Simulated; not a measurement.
Input and output of a relaxation of cell and atoms on Ba₃PbO built on the antiperovskite prototype (a plane-wave code, r2SCAN). The starting cell comes from a relaxation with PBE.

```yaml
crystal:
  lattice:
    - [5.5144668591, 0.0, 0.0]
    - [0.0, 5.5144668591, 0.0]
    - [0.0, 0.0, 5.5144668591]
  atoms:
    - { symbol: Pb, position: [0.0, 0.0, 0.0] }
    - { symbol: O, position: [0.5, 0.5, 0.5] }
    - { symbol: Ba, position: [0.5, 0.5, 0.0] }
    - { symbol: Ba, position: [0.5, 0.0, 0.5] }
    - { symbol: Ba, position: [0.0, 0.5, 0.5] }
kpoints:
  mp_grid: { grid: [4, 4, 4] }
hamiltonian:
  xc: r2scan
scf:
  occupations: { method: fermi_dirac, width: 0.02 }
relax:
  f_tol: 0.005
  cell: {}
```

The output follows, shortened, with numbered blanks.
```
Functional definition: r2SCAN
Crystal: 5 atoms, lattice volume = 167.691 Å³
Basis set: ecut = 500 eV, 4337 PW (Γ)
[1]
Symmetry: 48 space group operations
Space group: Pm-3m (ITA 221)
k-points: 10 of 64
relax step 1: F+E_penalty+E_count = -30388.21715128 eV  P = -0.575 GPa  Ω = 167.691 Å³
--- Relaxed structure (3 steps of the walk, 3 accepted, 1 SCFs on fresh bases) ---
[2]
```

Problem. What stood in the gaps? They hold the relaxed structure, the band count.

Solution.
```
[1]
Bands: 30, of which v1, the nominal top of the filled ones, is band 25 counted from 1 (24 counted from 0)
[2]
  F+E_penalty+E_count = -30388.22181562 eV
  cell:  # Å, volume = 165.1629 Å³
    - [5.486611, 0.000000, 0.000000]
    - [0.000000, 5.486611, 0.000000]
    - [0.000000, 0.000000, 5.486611]
  atoms:
    - { symbol: Pb, position: [0.000000, 0.000000, 0.000000] }
    - { symbol: O, position: [0.500000, 0.500000, 0.500000] }
    - { symbol: Ba, position: [0.500000, 0.500000, 0.000000] }
    - { symbol: Ba, position: [0.500000, 0.000000, 0.500000] }
    - { symbol: Ba, position: [0.000000, 0.500000, 0.500000] }
```
Only the leading digits can be foreseen; the rest is this run's record.

Command: `dft run input.yaml --threads 2 --pin off --max-ram 20275MiB --backend cpu --events-out ev --progress --plain --runs-dir out`. Wall time 13 s on 2 threads of AMD EPYC 7R13 Processor (Zen 3) (shared host), load about 1.9 per core; peak host memory 1.1 GiB.

These are computed values for a spin-unpolarised cell that may be hypothetical; none is a measurement.

No spin-orbit coupling is included; it can move band edges with weight on the heavy atoms by tenths of an eV.
